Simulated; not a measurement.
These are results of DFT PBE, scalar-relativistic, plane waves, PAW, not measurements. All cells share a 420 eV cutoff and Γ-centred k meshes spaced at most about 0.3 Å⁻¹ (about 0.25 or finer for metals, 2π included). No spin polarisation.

Each guess is relaxed in cell and atoms at zero pressure, on a coarse mesh first where it starts far from rest and then on a converged one. The steps can't lower the symmetry of the start, but it can rise. Energies are static (0 K, no zero-point motion).

Two unrelaxed guesses for BSe:

Guess 1.

```xyz
2
Lattice="3.2350 0.0000 0.0000 -1.6175 2.8016 0.0000 0.0000 0.0000 3.8782" Properties=species:S:1:pos:R:3 pbc="T T T"
B     0.0000    0.0000    1.9391
Se    0.0000    0.0000    0.0000
```

Guess 2.

```xyz
8
Lattice="3.4566 0.0000 0.0000 -1.7283 2.9935 0.0000 0.0000 0.0000 11.3902" Properties=species:S:1:pos:R:3 pbc="T T T"
B     1.7283    0.9978    1.4238
B     1.7283    0.9978    4.2713
B     0.0000    1.9957    7.1189
B     0.0000    1.9957    9.9665
Se    0.0000    0.0000    0.0000
Se    0.0000    1.9957    2.8476
Se    0.0000    0.0000    5.6951
Se    1.7283    0.9978    8.5427
```

Task: Which guess leads to the lower structure, and by how much?

Result: Guess 2 ends lower, by 0.46 eV/atom. Guess 1: P6/mmm at 17.6 Å³/atom → P6/mmm at 29.9 Å³/atom; Guess 2: P6_3/mmc at 14.7 Å³/atom → P6_3/mmc at 13.2 Å³/atom. Counting Se atoms around B (those within 1.25 times the shortest such distance or 1.15 times the sum of covalent radii), the end of guess 1 has B 2 and the end of guess 2 has B 6. End of guess 1. Conventional cell: a = 4.214 Å, c = 3.882 Å. B is surrounded by 2 Se at 1.94 Å; around Se lie 2 B at 1.94 Å. End of guess 2. Conventional cell: a = 3.303 Å, c = 11.196 Å. Around B lie 6 Se at 2.33–2.41 Å; Se on a site of symmetry -3m has 6 B at 2.33 Å; Se on a site of symmetry -6m2 is surrounded by 6 B at 2.41 Å.

Ends held by symmetry can be saddle points. Neither end is the lowest form computed: that has space group P6_3mc (No. 186) and lies 292 meV/atom below the better end. Even the lowest of the cells shown lies +0.99 eV/atom against the elements. Weakly bound directions are ill-defined at this level, which has no dispersion term (P6/mmm), and this can change margins and order among such cells. In P6/mmm an odd number of electrons in the primitive cell allows no gap without spin; a larger cell or a magnetic state could open one. Some structure types and database cells were kept out of the candidates from the start, so a known form may be missing.
